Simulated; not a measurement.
Input

```yaml
crystal:
  lattice:
    - [3.027018733, 0.0, 0.0]
    - [0.0, 3.027018733, 0.0]
    - [0.0, 0.0, 3.027018733]
  atoms:
    - { symbol: Pd, position: [0.0, 0.0, 0.0], spin: 0.5 }
    - { symbol: Pd, position: [0.5, 0.5, 0.5], spin: -0.5 }
hamiltonian:
  xc: revpbe
  pseudopotentials:
    kind: paw
    paw:
      Pd: "pseudopotentials/Pd.paw"
basis:
  ecutwfc: 420
  fft_grid_basis: typed
kpoints:
  mp_grid: { grid: [11, 11, 11], shift: [0, 0, 0] }
magnetization:
  spin_polarized: true
scf:
  occupations: { method: fermi_dirac, width: 0.05 }
  lower_state_search: "off"
output:
  stress: true
  write_density: true
  write_potential: true
  elf: true
  volumetric_format: npy
```

Output

```
Engine: dft, aarch64-unknown-linux-gnu
Pseudopotentials: kind: paw
Pseudopotential: Pd, paw, valence charge 18, recommended cutoff 420 eV (normal) 
Functional definition: revPBE
  parameter kappa = 1.245
  parameter beta = 0.06672455060314922
  exchange = pbe_x(kappa = kappa, mu = beta*pi^2/3)
  correlation = pbe_c(beta = beta)
Crystal: 2 atoms, lattice volume = 27.736 Å³
Basis set: ecut = 420 eV, 515 PW (Γ)
Bands: 23, of which v1, the nominal top of the filled ones, is band 18 counted from 1 (17 counted from 0)
Symmetry: 48 space group operations
Space group: Pm-3m (ITA 221), of the structure as read, at distance tolerance 3.0e-5 Å
Magnetic group: BNS 221.97 (UNI 1599), of the structure as read, at distance tolerance 3.0e-5 Å
k-points: 56 of 1331
Non-local potential: Pd, projectors of the file, l = 0: 2, l = 1: 2, l = 2: 2, l = 3: 1
PAW form: soft (Blöchl's): semilocal exchange-correlation on the pseudo side does not see the compensation charge
PAW frozen core: Pd, regenerated for the run's functional, and the local potential with it (the file was generated under x = pbe(κ = 0.804, μ = 0.2195149727645171), c = pbe(β = 0.06672455060314922))
PAW one-centre angular grid: Pd, 590 points (default); XC on 64 Gauss nodes
Initial density: superposition of atomic densities (chi_scale 0.1, normalization cell)
Starting moments: Σ|m| = 1 μB on 2 of 2 sites
Starting magnetic order: antiferromagnet; a translation exchanges its spin sublattices: spin-degenerate at every k-point
Initial wavefunctions: pseudopotential atomic-orbital guess
Functional: x = revpbe(κ = 1.245, μ = 0.2195149727645171), c = pbe(β = 0.06672455060314922)
SCF iter   1: F=—  HF=-13957.752658 eV  |F-HF|=—  |Δ(HF+E_count)|=         —  Δρ=7.92e-2 (↑7.92e-2 ↓7.92e-2)  dr2=5.66e0  dr2_m=2.14e-1  M=0.000 μB ∫|m|=0.221 μB  β_m=0.30  ethr=3.10e-3  ⟨swp⟩=5.6  Hψ=5395  notcnv=0
SCF iter   2: F=—  HF=-13956.810507 eV  |F-HF|=—  |Δ(HF+E_count)|=   9.42e-1  Δρ=4.97e-2 (↑4.97e-2 ↓4.97e-2)  dr2=2.03e0  dr2_m=1.29e-1  M=0.000 μB ∫|m|=0.159 μB  β_m=0.30  ethr=3.10e-3  ⟨swp⟩=2.6  Hψ=2534  notcnv=0  defer=14
SCF iter   3: F=—  HF=-13956.306604 eV  |F-HF|=—  |Δ(HF+E_count)|=   5.04e-1  Δρ=2.16e-2 (↑2.16e-2 ↓2.16e-2)  dr2=7.35e-2  dr2_m=7.68e-2  M=0.000 μB ∫|m|=0.115 μB  β_m=0.30  ethr=3.10e-3  ⟨swp⟩=2.1  Hψ=2080  notcnv=0  defer=14
SCF iter   4: F=—  HF=-13956.324275 eV  |F-HF|=—  |Δ(HF+E_count)|=   1.77e-2  Δρ=1.34e-2 (↑1.34e-2 ↓1.34e-2)  dr2=2.81e-3  dr2_m=4.48e-2  M=0.000 μB ∫|m|=0.087 μB  β_m=0.30  ethr=2.04e-4  ⟨swp⟩=2.8  Hψ=2784  notcnv=0  defer=15
SCF iter   5: F=—  HF=-13956.330573 eV  |F-HF|=—  |Δ(HF+E_count)|=   6.30e-3  Δρ=1.01e-2 (↑1.01e-2 ↓1.01e-2)  dr2=1.52e-4  dr2_m=2.59e-2  M=0.000 μB ∫|m|=0.067 μB  β_m=0.30  ethr=7.80e-6  ⟨swp⟩=2.1  Hψ=1794  notcnv=0  defer=15
...
SCF 1 converged in 13 iterations: F = -13956.339269 eV  dr2 = 1.90e-13
SCF converged after 13 iterations
Magnetization: 0.0000 μB (18.0000 up, 18.0000 down)
Absolute magnetization: 0.0000 μB (∫|ρ↑−ρ↓|, with the PAW one-centre terms)
Spin contamination: 0.0000 ħ² per cell (⟨S²⟩ above its minimum at these occupations)
Per-site moments (μB) at R_I (Å): [(2.8958188205747675e-8, 1.0813584872101212), (-2.8958188205747675e-8, 1.0813584872101212)]
Free energy (F): -13956.339269 eV
Harris-Foulkes:  -13956.339269 eV  (|F-HF|=9.09e-12)
Internal energy: -13956.321685 eV  (E = F + TS)
E sigma→0 (E₀):  -13956.330477 eV
Entropy (-TS):   -0.017584 eV (-8.792 meV/atom)
Fermi energy:    21.594751 eV
--- Per-component energies (eV) ---
  E_band       = -216.027142
  E_kinetic    = 1032.672967
  E_local      = -3325.982053  (includes V_loc(G=0)·N_el)
  E_nonlocal   = 433.264959
  E_hartree    = 1364.450721
  E_xc         = -339.600969
  E_vxc        = -425.912883  (∫ρ·V_xc dr)
  E_paw        = -7511.891592  (= ΣΔE_a)
  E_vpaw       = -658.971988  (= ΣTr[D̂ρ^β])
  E_aug_tail   = 0.000384  (compensation charges beyond the density's cutoff)
  E_ewald      = -5609.079778
  E_core_change = -0.156323  (= ΣΔE_core)
  E_smearing   = -0.017584  (= −TS)
  E_closure    = -0.000000  (closes the sum)
  Σ components = -13956.339269   (vs F -13956.339269, Δ=0.00e0)
--- Stress (GPa, compression-positive) ---
       27.334823       0.000000       0.000000
       -0.000000      27.334823      -0.000000
        0.000000      -0.000000      27.334823
  P = ⅓ Tr σ = 27.3348 GPa (273.348 kbar)
--- Band table (eV; the first three rows and the last of 112) ---
  k-point 0 ↑: bands = ["-62.6945", "-62.5555", "-28.5268", "-28.5268", "-28.5268", "-28.1431", "-28.1431", "-28.1431", "13.9946", "15.7794", "15.7794", "18.3295", "18.3295", "18.3295", "20.5089", "20.5089", "21.8428", "21.8428", "21.8428", "31.1212", "31.1212", "31.1212", "40.0104"]
  k-point 1 ↑: bands = ["-62.6913", "-62.5580", "-28.5253", "-28.5187", "-28.5187", "-28.1574", "-28.1505", "-28.1505", "14.1634", "15.8585", "15.8926", "18.3329", "18.3329", "18.3904", "20.3913", "20.5538", "21.6255", "21.6255", "21.7583", "30.3142", "31.5375", "31.5375", "39.9403"]
  k-point 2 ↑: bands = ["-62.6821", "-62.5652", "-28.5195", "-28.4950", "-28.4950", "-28.1973", "-28.1722", "-28.1722", "14.6511", "16.0924", "16.2060", "18.3545", "18.3545", "18.5699", "20.0547", "20.6847", "21.0839", "21.0839", "21.5157", "28.5268", "32.6695", "32.6695", "39.5043"]
  k-point 55 ↓: bands = ["-62.6111", "-62.6107", "-28.4726", "-28.4371", "-28.4371", "-28.3626", "-28.3626", "-28.3268", "17.2344", "17.4556", "17.4556", "17.8513", "17.8513", "18.0097", "20.8278", "20.8278", "20.8283", "20.8283", "29.4157", "30.7700", "30.7700", "30.7759", "31.5743"]
```

Time and hardware: the revPBE equation of state behind this (2 atoms in its input) needed 3.4 s of wall time on 2 threads of Arm Neoverse V1. The host was shared, and the program was a development build.
